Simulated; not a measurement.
What a trial cell of RhC relaxes into

The calculation used an electronic-structure code, DFT PBE, scalar-relativistic, plane waves, PAW. Cutoff 420 eV, Γ-centred k mesh, Gaussian smearing, no spin polarisation in the final step.

RhC was placed on the nickel arsenide structure type (P6_3/mmc, No. 194), with Rh in place of Ni, C in place of As, at a guessed volume.

```yaml
crystal:
  lattice:
    - [3.12129, 0.00000, 0.00000]
    - [-1.56064, 2.70312, 0.00000]
    - [0.00000, 0.00000, 4.45899]
  atoms:
    - { symbol: Rh, position: [0.00000, 0.00000, 0.00000] }
    - { symbol: Rh, position: [0.00000, 0.00000, 0.50000] }
    - { symbol: C, position: [0.33333, 0.66667, 0.25000] }
    - { symbol: C, position: [0.66667, 0.33333, 0.75000] }
```

Cell and atoms relax at zero pressure; the relaxation can't lower the symmetry of the start. After a coarse first stage the cell is made exact in the group found at 0.06 Å.

Formation energies are uncorrected and refer to the elements' standard structures at the same level.

Problem. Describe the relaxed structure.

Solution. It keeps P6_3/mmc (No. 194). The result has the nickel arsenide (Rh on Ni sites) structure. Conventional cell: a = 3.044 Å, c = 5.156 Å. Rh is coordinated by 6 C at 2.18 Å; C is coordinated by 6 Rh at 2.18 Å.

```
Rh C
1.0
     3.04420    0.00000    0.00000
    -1.52210    2.63635    0.00000
     0.00000    0.00000    5.15582
Rh C
2 2
Direct
  0.00000 0.00000 0.00000
  0.00000 0.00000 0.50000
  0.33333 0.66667 0.25000
  0.66667 0.33333 0.75000
```

Problem. What are its volume, energy, density and gap?

Solution. The volume per atom is 10.34 Å³ and the density is 9.22 g/cm³. The energy over the elements is 0.90 eV/atom and the gap on the 18×18×10 mesh is 0 eV (a metal).

The final run used a 18×18×10 mesh on its 4-atom cell and 0.10 eV smearing. The k mesh leaves about 4 meV/atom of noise in metals. Symmetry constrained the relaxation, so the result can be a saddle point. The steps took about 30 core-seconds in all.

Cost: 3 runs of about 0.51 core-minutes in all, on Intel Xeon 6975P-C (Granite Rapids) (shared hosts).